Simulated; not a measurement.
This Cr2Si6Mo structure is the end of a relaxation. The cell was found from a structure generator's guess, not taken from experiment.

All numbers below come from DFT PBE, scalar-relativistic, plane waves, PAW. Cutoff 420 eV, Γ-centred mesh, Gaussian smearing, no spin polarisation.

```
Cr Si Mo
1.0
     0.00000    3.83265    6.64006
     2.21780    0.00000    6.64006
     2.21780    3.83265    0.00000
Cr Si Mo
2 6 1
Cartesian
  2.2178 3.8327 11.0565
  2.2178 3.8327 2.2236
  2.2178 2.5763 4.3907
  2.2178 2.5763 8.8894
  2.2178 6.4130 6.6401
  2.2178 5.0890 4.3907
  2.2178 5.0890 8.8894
  2.2178 1.2523 6.6401
  2.2178 3.8327 6.6401
```

The zero of energy is the elements' standard structures at the same level; no fitted shifts are applied.

Task: What space group does it have?

Result: Fmmm (No. 69). Conventional cell: a = 4.436 Å, b = 7.665 Å, c = 13.280 Å. Around Cr lie 10 Si at 2.50–2.58 Å, 2 Cr at 3.12 Å and 2 Mo at 3.14 Å; Si on a site of symmetry m has 4 Cr at 2.50–2.58 Å, 5 Si at 2.51–2.61 Å, 1 Mo at 2.58 Å and 4 Si at 3.08–3.16 Å; Si on a site of symmetry m2m has 5 Si at 2.50–2.61 Å, 3 Mo at 2.55–2.58 Å, 2 Cr at 2.55 Å and 4 Si at 3.16 Å; Mo has 10 Si at 2.55–2.58 Å and 4 Cr at 3.14 Å.

Task: What is its formation energy per atom?

Result: −0.39 eV/atom. A negative formation energy is needed for stability but isn't enough: competing phases decide.

Task: Is it a metal?

Result: Yes, bands cross the Fermi level on the 10×10×10 mesh.

The last run used a 10×10×10 mesh for its 9-atom cell and Gaussian smearing of 0.10 eV. Trial moments died out on the coarse mesh, so the last step has no spin; another magnetic start might hold. A later test with randomly moved atoms came back to the same energy, though modes that don't fit the test's cell weren't probed.

Wall times with 9 atoms in the input, where recorded: PBE single point, 5.3 s; PBE cell relaxation (3 runs), 5.8 to 19 s each. They ran on 4 threads of Intel Xeon 6975P-C (Granite Rapids). Launch command: `dft run input.yaml --threads 4 --pin off --max-ram 8192MiB --backend cpu --events-out ev --progress --plain --runs-dir out`. This isn't a like-for-like benchmark. The hosts were shared, so the times are rough. The program was a development build.
